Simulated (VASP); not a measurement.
**VASP inputs for MgSe (strained zincblende)**

INCAR

```
EDIFF = 1E-7
LWAVE = .FALSE.
PREC = Accurate
IBRION = -1
LCHARG = .FALSE.
NBANDS = 11
ENCUT = 520
ISMEAR = -1
LASPH = .TRUE.
NELM = 120
NSW = 0
GGA = PE
LREAL = .FALSE.
ISIF = 2
SIGMA = 0.02
```

KPOINTS

```
KPOINTS created by Atomic Simulation Environment
0
Gamma
8 8 8
0 0 0
```

KPOINTS_OPT

```
special points
6
Reciprocal
0.0000000000 0.0000000000 0.0000000000 1
-0.5000000000 -0.5000000000 0.0000000000 1
-0.3750000000 -0.3750000000 0.2500000000 1
-0.3750000000 0.0000000000 0.3750000000 1
0.0000000000 0.0000000000 0.5000000000 1
-0.5000000000 -0.2500000000 0.2500000000 1
```

POSCAR

```
Mg Se
 1.0000000000000000
     0.0000000000000000    2.9140706564999999    3.0513214514000002
     2.9140706564999999    0.0000000000000000    3.0513214514000002
     2.9140706564999999    2.9140706564999999    0.0000000000000000
 Mg  Se
   1   1
Cartesian
  0.0000000000000000  0.0000000000000000  0.0000000000000000
  1.4570353282499999  1.4570353282499999  1.5256607257000006
```

VASP ran with the recommended PBE PAW datasets (8 valence electrons in the cell).

Estimate the main results of this run.

gap between bands v and c 2.64 eV; least direct gap 2.64 eV; pressure 1.8 GPa.

Band v is the last that the valence electrons fill when counted band by band, and c is the next. Levels in eV from the top of v:

```csv
point,v−1,v,c,c+1
Γ,0.00,0.00,2.64,7.09
X,-1.02,-1.02,3.45,5.09
K,-2.02,-1.02,4.20,6.25
L,-0.54,-0.29,4.19,6.74
W,-1.94,-1.47,5.26,7.17
```

The PBE single point behind this (2 atoms in its input) needed 22 s (wall time) on one MPI rank of Intel Xeon Platinum 8488C. Command: `mpirun -np 1 vasp_std`. The host was shared with other jobs, which can slow a run.
